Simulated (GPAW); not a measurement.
**SnGe in GPAW: the effect of strain uniaxial x**

The system is SnGe.

```
Sn Ge
1.0
     0.00000    2.90110    2.90110
     2.72703    0.00000    2.90110
     2.72703    2.90110    0.00000
Sn Ge
1 1
Direct
  0.50000 0.50000 0.50000
  0.00000 0.00000 0.00000
```

The cell was built by a generator and needn't be a form met in nature.

Alike in all runs:

| Property | Result |
| --- | --- |
| Program | GPAW 26.7.0 |
| Task | single point |
| Functional | PBE |
| Potentials or basis | GPAW PAW data sets (gpaw-data 1.2.1) |
| Cutoff | 600 eV |
| Basis | pw |
| k mesh | 8 × 8 × 8 |
| Occupations | fermi-dirac, width 0.05 eV |
| Spin | no spin polarisation |
| Maxiter | 150 |

Task: One run gave: pressure 1.0 GPa. Which strain uniaxial x did it use?
A. 0.04
B. -0.06
C. 0.02
D. 0
E. -0.02

Result: E.

| strain uniaxial x | pressure (GPa) |
| --- | --- |
| -0.06 | 4.4 |
| -0.04 | 2.6 |
| -0.02 | 1.0 |
| -0.01 | 0.3 |
| 0 | -0.3 |
| 0.01 | -0.8 |
| 0.02 | -1.3 |
| 0.04 | -2.0 |
| 0.06 | -2.7 |

Caveats: the density grid can change from cell to cell, which puts small steps into energies and stress.

Cost: 9 timed runs behind this (PBE single point; inputs of 2 atoms) took 13 to 25 s of wall time each (median 24 s), on one thread of Arm Neoverse V2. The hosts were shared with other jobs.
